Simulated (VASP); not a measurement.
Write the native input for VASP 6.6.1 that does the following.

- Task: relaxation of cell and atoms
- Functional: RPBE
- Potentials or basis: VASP PAW PBE potentials, release 64 (Al, Ru_pv)
- Cutoff: 600 eV
- k mesh: 9 × 9 × 7
- Occupations: methfessel-paxton, width 0.2 eV
- Spin: no spin polarisation
- Further INCAR settings: ALGO = Normal; EDIFF = 1e-07; IBRION = 2; EDIFFG = -0.01; NSW = 60; ISIF = 3

The structure of AlRu lies in POSCAR:

```
AlRu
1.0
    2.8507109300      0.0000000000      0.0000000000
    0.0000000000      2.8507109300      0.0000000000
    0.0000000000      0.0000000000      3.8660285800
Al Ru
1 1
Direct
    0.5000000000      0.5000000000      0.5000000000
    0.0000000000      0.0000000000      0.0000000000
```

The cell was built by a generator and needn't be a form met in nature.

These files were run (other wordings do the same):

INCAR

```
SYSTEM = AlRu
ALGO = Normal
EDIFF = 1E-7
EDIFFG = -0.01
ENCUT = 600
GGA = RP
IBRION = 2
ISIF = 3
ISMEAR = 1
LASPH = .TRUE.
LCHARG = .FALSE.
LREAL = .FALSE.
LWAVE = .FALSE.
NELM = 60
NSW = 60
PREC = Accurate
SIGMA = 0.2
```

KPOINTS

```
k-points
0
G
  9 9 7
  0 0 0
```

Potentials or basis: VASP PAW PBE potentials, release 64 (Al, Ru_pv).

The run is started by

```console
$ cat potpaw_PBE.64/Al/POTCAR potpaw_PBE.64/Ru_pv/POTCAR > POTCAR
$ mpirun -np 1 vasp_std > vasp.out
```

Results of the run:

```json
{
  "Relaxed volume": "13.76 Å³/atom",
  "Relaxed cell": "a = 3.028 Å, b = 3.028 Å, c = 3.002 Å, α = 90.00°, β = 90.00°, γ = 90.00°",
  "Space group after relaxing (to 0.05 Å)": "Pm-3m (No. 221)",
  "Energy gained by relaxing": "366.4 meV/atom",
  "Ionic steps": "12",
  "Pressure after relaxing": "0.0 GPa",
  "Band gap on the k mesh": "none (metal or under the smearing width)"
}
```

Caveat: the PAW data sets were made with another functional, which shifts forces and pressure a little.

Wall time 3.7 min on 1 thread of AMD EPYC 7R43 64-Core Processor (Zen 3), on a shared host, peak memory 0.14 GiB.
